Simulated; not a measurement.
The elements of this relaxed trial crystal are hidden behind letters.

```
lattice vectors (Å)
   1.9679    1.1362    5.6764
  -1.9679    1.1362    5.6764
   0.0000   -2.2723    5.6764
fractional positions
X 0.5000 0.5000 0.5000
Z 0.7385 0.7385 0.7385
Z 0.2615 0.2615 0.2615
```

Level of theory: DFT PBE, scalar-relativistic, plane waves, PAW. Settings of the last relaxation (3-atom cell): 420 eV, 12×12×12 k points, Gaussian smearing of 0.10 eV, no spin polarisation.

- Space group: R-3m (No. 166)
- Conventional cell: a = 3.936 Å, c = 17.029 Å
- Volume per atom: 25.38 Å³
- Density: 5.79 g/cm³
- Energy over the elements: +0.24 eV/atom
- Gap on the 12×12×12 mesh of the 3-atom cell: 0 eV (a metal)

Energies are uncorrected and count from the elements' standard states at the same level.

Problem. X is a p-block element of period 3 and Z is a p-block element of period 5. Which elements are they?

Solution. X = Si, Z = Sn, so the formula is SiSn2, here in the cadmium chloride type. Density times volume gives a mean mass of 5.79 × 25.38/1.6605 = 88.5 u per atom, and this set has 88.5 u. Si is surrounded by 6 Sn at 2.79 Å; Sn is surrounded by 3 Si at 2.79 Å. Other sets within the hints have nearly the same mass, so mass alone doesn't settle it; this one was computed.

Symmetry constrained the relaxation, so the result can be a saddle point. Another cell of the same search, in P-3m1, lies 129 meV/atom lower, so this cell isn't the stable form at this level.

Time and hardware: 3 of the runs behind this (PBE cell relaxation; inputs of 3 to 6 atoms) took 16 s to 2.7 min of wall time each, on one thread of Intel Xeon Platinum 8488C (Sapphire Rapids). Launch command: `dft run input.yaml --threads 1 --pin off --max-ram 2560MiB --backend cpu --events-out ev --progress --plain --runs-dir out`. The hosts were shared with other jobs. The program was a development build.
